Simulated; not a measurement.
Ti started on a Mg site in zincblende MgS, 64 atoms, charge 0

All numbers come from an electronic-structure code (PAW, plane waves, no spin–orbit coupling) at the single k point (¼, ¼, ¼) without its symmetry partners. The atoms were relaxed with PBEsol in a fixed cell; other functionals are single points on those atoms unless said otherwise. The valence top and gap of the host come from its small cell on a dense mesh, with the band extrema sought between the mesh points, lined up by the mean potential, PBEsol gap 3.32 eV, r²SCAN gap 4.17 eV.

Cell: a = 11.303 Å, b = 11.303 Å, c = 11.303 Å, α = 90.00°, β = 90.00°, γ = 90.00°.

Nearest atoms after relaxation, from the placed atom (for vacancies from the middle of the vacant sites): S at 2.40 Å, S at 2.40 Å, S at 2.40 Å, S at 2.40 Å.

Chemical potentials μ are those of reference phases of the elements at zero temperature by the same functional (the usual solids, diamond for C, grey Sn, and the molecules H2, N2, O2, F2, Cl2, Br2 and S8).

```csv
functional,E(defect) − E(host) − Σ nμ + q·E_VBM (eV),monopole (eV),alignment (eV),formation energy at E_F = VBM (eV),moment (μB),"wall time, shared host"
PBEsol,2.57,0.00,0.00,2.57,0 (no spin),7.2 s on NVIDIA GB300 (relaxation)
```

Task: Estimate the formation energy and moment that r²SCAN gives on these atoms.

Result: 2.74 eV at E_F = VBM, moment 0 (no spin).

r²SCAN one-electron levels near the gap (the ten most localised at most), from the host's valence top:

| level (eV) | spin | filling | atoms sharing it | element of the atom with most weight |
| --- | --- | --- | --- | --- |
| -0.22 | both | 2.00 | 30.2 | spread |
| -0.21 | both | 2.00 | 30.1 | spread |
| -0.18 | both | 2.00 | 36.3 | spread |
| -0.09 | both | 2.00 | 38.2 | spread |
| -0.09 | both | 2.00 | 38.3 | spread |
| 4.05 | both | 1.00 | 1.9 | Ti |
| 4.05 | both | 1.00 | 1.9 | Ti |
| 4.38 | both | 0.00 | 6.0 | Ti |
| 4.43 | both | 0.00 | 5.7 | Ti |
| 4.43 | both | 0.00 | 5.8 | Ti |

The charge may sit partly in a band of the host, at the cell's one k point and not at the band edge; then the formation energy is too high and the charge correction doesn't apply as it stands.

The runs had no spin polarisation though PBEsol leaves holes or close levels at the Fermi level; a state of higher spin may be lower.

All elements are taken at their own reference at once; growth conditions shift these energies, within the limits that competing phases set.

One k point and a cell of this size can leave errors of several tenths of an eV in such numbers.
